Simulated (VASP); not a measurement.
**A VASP 6.6.1 single-point calculation on Na₂Se**

INCAR

```
IBRION = -1
ENCUT = 300
EDIFF = 1E-7
PREC = Single
LWAVE = .FALSE.
NELM = 60
SIGMA = 0.02
ISIF = 2
LREAL = .FALSE.
LASPH = .TRUE.
NSW = 0
GGA = PE
NBANDS = 17
LCHARG = .FALSE.
ISMEAR = -1
```

KPOINTS

```
KPOINTS created by Atomic Simulation Environment
0
Gamma
6 6 6
0 0 0
```

POSCAR

```
Se Na
 1.0000000000000000
     0.0000000000000000    3.1936547969000002    3.1936547969000002
     3.1936547969000002    0.0000000000000000    3.1936547969000002
     3.1936547969000002    3.1936547969000002    0.0000000000000000
 Se  Na
   1   2
Cartesian
  0.0000000000000000  0.0000000000000000  0.0000000000000000
  1.5968273984499999  1.5968273984499999  1.5968273984499999
  4.7904821953499992  4.7904821953499992  4.7904821953499992
```

The recommended PBE PAW datasets give the neutral cell 20 valence electrons.

Command

```
mpirun -np 1 vasp_std
```

OSZICAR

```
N       E                     dE             d eps       ncg     rms          rms(c)
DAV:   1     0.121184264001E+03    0.12118E+03   -0.80929E+03   544   0.875E+02
DAV:   2    -0.190876068107E+01   -0.12309E+03   -0.11941E+03   571   0.260E+02
DAV:   3    -0.950173190479E+01   -0.75930E+01   -0.75674E+01   665   0.715E+01
DAV:   4    -0.960345609711E+01   -0.10172E+00   -0.10169E+00   633   0.874E+00
DAV:   5    -0.960474794482E+01   -0.12918E-02   -0.12918E-02   681   0.981E-01    0.308E+00
DAV:   6    -0.908656969499E+01    0.51818E+00   -0.78424E-01   692   0.419E+00    0.191E+00
DAV:   7    -0.902122200668E+01    0.65348E-01   -0.29128E-01   646   0.237E+00    0.999E-01
DAV:   8    -0.902881866596E+01   -0.75967E-02   -0.12680E-02   590   0.101E+00    0.173E-01
DAV:   9    -0.902936086765E+01   -0.54220E-03   -0.17209E-03   653   0.401E-01    0.995E-02
DAV:  10    -0.902966284395E+01   -0.30198E-03   -0.31568E-04   573   0.112E-01    0.267E-02
DAV:  11    -0.902968597043E+01   -0.23126E-04   -0.59254E-05   632   0.902E-02    0.134E-02
DAV:  12    -0.902968897290E+01   -0.30025E-05   -0.19889E-05   587   0.184E-02    0.146E-02
DAV:  13    -0.902968901281E+01   -0.39919E-07   -0.14002E-06   690   0.621E-03    0.997E-04
DAV:  14    -0.902968893570E+01    0.77117E-07   -0.12036E-07   541   0.178E-03
   1 F= -.90296889E+01 E0= -.90296889E+01  d E =-.944343E-12
```

Standard output (part)

```
POSCAR found type information on POSCAR SeNa
 POSCAR found :  2 types and       3 ions
 LDA part: xc-table for (Slater+PW92), standard interpolation
 POSCAR, INCAR and KPOINTS ok, starting setup
 WAVECAR not read
 entering main loop
```

From OUTCAR

```
k-points           NKPTS =     16   k-points in BZ     NKDIM =     16   number of bands    NBANDS=     17

   NELECT =      20.0000    total number of electrons

   dimension x,y,z NGX =    28 NGY =   28 NGZ =   28
   dimension x,y,z NGXF=    28 NGYF=   28 NGZF=   28

  energy-cutoff  :      300.00
  volume of cell :       65.15
      direct lattice vectors                 reciprocal lattice vectors
     0.000000000  3.193654797  3.193654797    -0.156560440  0.156560440  0.156560440
     3.193654797  0.000000000  3.193654797     0.156560440 -0.156560440  0.156560440
     3.193654797  3.193654797  0.000000000     0.156560440  0.156560440 -0.156560440

 k-points in reciprocal lattice and weights: KPOINTS created by Atomic Simulation Env
   0.00000000  0.00000000  0.00000000       0.005
   0.16666667  0.00000000  0.00000000       0.037
   0.33333333  0.00000000  0.00000000       0.037
   0.50000000  0.00000000  0.00000000       0.019
   0.16666667  0.16666667  0.00000000       0.028
   0.33333333  0.16666667  0.00000000       0.111
   0.50000000  0.16666667  0.00000000       0.111
  -0.33333333  0.16666667  0.00000000       0.111
   ...

 E-fermi :   1.2743

 k-point     1 :       0.0000    0.0000    0.0000
  band No.  band energies     occupation
      1     -21.4385      2.00000
      2     -21.4375      2.00000
      3     -21.4375      2.00000
      4     -21.3694      2.00000
      5     -21.3684      2.00000
      6     -21.3684      2.00000
      7     -10.0866      2.00000
      8       0.7922      2.00000
      9       0.7922      2.00000
     10       0.7923      2.00000
     11       3.4377      0.00000
     12       8.4626      0.00000
     13       8.4626      0.00000
     14       8.4640      0.00000
     15      10.0661      0.00000
     16      10.0661      0.00000
     17      12.0528      0.00000

 k-point     2 :       0.1667    0.0000    0.0000
  band No.  band energies     occupation
      1     -21.4354      2.00000
      2     -21.4341      2.00000
      3     -21.4333      2.00000
      4     -21.3764      2.00000
      5     -21.3742      2.00000
      6     -21.3734      2.00000
      7     -10.0051      2.00000
      8       0.0253      2.00000
      9       0.7469      2.00000
     10       0.7471      2.00000
     11       4.3467      0.00000
     12       8.2244      0.00000
     13       8.5635      0.00000
     14       8.5652      0.00000
     15       9.5846      0.00000
     16       9.5849      0.00000
     17      11.3927      0.00000

 k-point     3 :       0.3333    0.0000    0.0000
  band No.  band energies     occupation
      1     -21.4281      2.00000
      2     -21.4223      2.00000
      3     -21.4215      2.00000
      4     -21.3944      2.00000
      5     -21.3876      2.00000
      6     -21.3867      2.00000
      7      -9.8344      2.00000
      8      -0.9429      2.00000
      9       0.6615      2.00000
     10       0.6616      2.00000
     11       5.3943      0.00000
     12       7.9364      0.00000
     13       8.0138      0.00000
     14       8.0155      0.00000
     15      10.6266      0.00000
     16      10.6272      0.00000
     17      11.3406      0.00000

 ...

  Total        3.2077150      3.2077150      3.2077150     -0.0000000     -0.0000000     -0.0000000
  in kB       78.8882735     78.8882735     78.8882735     -0.0000000     -0.0000000     -0.0000000
  external PRESSURE =      78.8882735 kB  Pullay stress =       0.0000000 kB

 POSITION                                       TOTAL-FORCE (eV/Angst)
 -----------------------------------------------------------------------------------
      0.00000      0.00000      0.00000         0.000000      0.000000      0.000000
      1.59683      1.59683      1.59683        -0.000000     -0.000000     -0.000000
      4.79048      4.79048      4.79048         0.000000      0.000000      0.000000
 -----------------------------------------------------------------------------------
    total drift:                                0.000000      0.000000      0.000000

  FREE ENERGIE OF THE ION-ELECTRON SYSTEM (eV)
  ---------------------------------------------------
  free  energy   TOTEN  =        -9.0296889357 eV

  energy  without entropy=       -9.0296889357  energy(sigma->0) =       -9.02968894
```

It converged. Results: gap between bands v and c on the k mesh 2.65 eV; least direct gap on the k mesh 2.65 eV; pressure 7.9 GPa. Band v is the last that the valence electrons fill when counted band by band, and c is the next.

On sound settings PBE gives a gap of 2.65 eV on its mesh and a pressure of 7.9 GPa for the intended cell.

The run took about 6.2 s on one core of a shared host (Intel Xeon 6975P-C) and held 0.12 GiB at most.
